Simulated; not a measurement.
**LaOF in the PbFCl-type structure**

Method: PBE, scalar-relativistic; no spin polarisation; PAW, 420 eV, 8×8×4 k-mesh, Gaussian smearing of 0.05 eV. The datasets are the program's generated set soft_2.

```yaml
crystal:
  lattice:
    - [4.03967, 0.00000, 0.00000]
    - [0.00000, 4.03967, 0.00000]
    - [0.00000, 0.00000, 6.02154]
  atoms:
    - { symbol: La, position: [0.50000, 0.00000, 0.20511] }
    - { symbol: La, position: [0.00000, 0.50000, 0.79489] }
    - { symbol: O, position: [0.00000, 0.00000, 0.00000] }
    - { symbol: O, position: [0.50000, 0.50000, 0.00000] }
    - { symbol: F, position: [0.50000, 0.00000, 0.60819] }
    - { symbol: F, position: [0.00000, 0.50000, 0.39181] }
```

The Crystallography Open Database holds a cell of this formula and space group, from which this one stands far in volume, proportions or bonds. The database's entry of this formula in the relaxed cell's space group, P4/nmm, has axes of 4.085 × 4.085 × 5.830 Å and 16.21 Å³/atom (2015), the relaxed one 4.040 × 4.040 × 6.022 Å and 16.38.

The cell above was scaled in volume, and shape and atoms were relaxed at each volume within its symmetry. Energies are counted from the cell above.

Cell and atoms are those of this level's equilibrium.

The elastic tensor shows that this structure is mechanically unstable.

```json
{"V (Å³/atom)": "15.477", "ΔE (meV/atom)": "12.42", "P from the stress (GPa)": "4.68"}
{"V (Å³/atom)": "15.722", "ΔE (meV/atom)": "6.39", "P from the stress (GPa)": "3.25"}
{"V (Å³/atom)": "16.050", "ΔE (meV/atom)": "1.52", "P from the stress (GPa)": "1.54"}
{"V (Å³/atom)": "16.377", "ΔE (meV/atom)": "0.00", "P from the stress (GPa)": "0.00"}
{"V (Å³/atom)": "16.705", "ΔE (meV/atom)": "1.36", "P from the stress (GPa)": "-1.34"}
{"V (Å³/atom)": "17.033", "ΔE (meV/atom)": "5.29", "P from the stress (GPa)": "-2.50"}
{"V (Å³/atom)": "17.524", "ΔE (meV/atom)": "15.26", "P from the stress (GPa)": "-3.97"}
{"V (Å³/atom)": "18.015", "ΔE (meV/atom)": "29.23", "P from the stress (GPa)": "-5.12"}
```

Question: Do the energies and the pressures agree? Compare −ΔE/ΔV between neighbouring points (1 meV/Å³ = 0.1602 GPa) with the mean of their pressures.

Answer: 
```tsv
interval (Å³/atom)	−ΔE/ΔV (GPa)	mean P (GPa)
15.48 to 15.72	3.9	4.0
15.72 to 16.05	2.4	2.4
16.05 to 16.38	0.7	0.8
16.38 to 16.71	-0.7	-0.7
16.71 to 17.03	-1.9	-1.9
17.03 to 17.52	-3.3	-3.2
17.52 to 18.02	-4.6	-4.5
```
They differ by 0.03 GPa at most.

Question: What do the two routes give for V0, B0 and B0′?

Answer: A third-order Birch–Murnaghan fit of the energies: V0 = 16.38 Å³/atom, B0 = 71 GPa, B0′ = 5.7. A polynomial of P in ln V, with B = −dP/d ln V at P = 0: V0 = 16.38 Å³/atom, B0 = 71 GPa, B0′ = 5.4.

B0·V0 = 70.8 GPa × 16.38 Å³ = 7.24 eV/atom sets the scale: near the minimum ΔE ≈ ½ B0 V0 x², with x = V/V0 − 1, and a pressure of 0.7 GPa squeezes the volume by about 1 %. At the ends of the curve: x = −5.5 % predicts 11.0 meV/atom and the run gives 12.4; x = +10.0 % predicts 36.2 meV/atom and the run gives 29.2. The lopsidedness is anharmonic: atoms resist being pushed together more than being pulled apart.

 Scalar-relativistic only: spin–orbit splittings of the heavy atoms' levels are missing.

The smooth energy minimum shows that this LaOF cell resists uniform compression, but that doesn't conflict with its elastic instability: a lattice can be stiff against a change of volume and still give way to a shear that the imposed symmetry excludes. The bulk modulus of 71 GPa therefore describes a constrained path, not a stable phase.

The likely cause is the size of fluoride. The PbFCl type suits oxyhalides with a large halide such as chloride, which can bond to several cations across the gap between the La–O layers. Here fluoride sits close to one lanthanum along c and much farther from its other lanthanum neighbours, so it is probably underbonded. Tetragonal LaOF is known as an anion-ordered fluorite derivative, in which fluoride occupies a tetrahedral site. The relaxed cell's longer c and shorter a relative to the database entry suggest a different anion arrangement rather than a uniform error of the functional. A relaxation from the fluorite-derived arrangement would test this.

Wall-clock times with 6 atoms in the input, where recorded: PBE single point, 31 s; PBE fixed-volume relaxation (7 runs), 30 to 37 s each. They ran on 4 threads of Arm Neoverse N1. Launch command: `dft run input.yaml --threads 4 --pin off --max-ram 8192MiB --backend cpu --events-out ev --progress --plain --runs-dir out`. Each time covers all that its run computed. The hosts were shared, so the times are rough. The program was a development build.
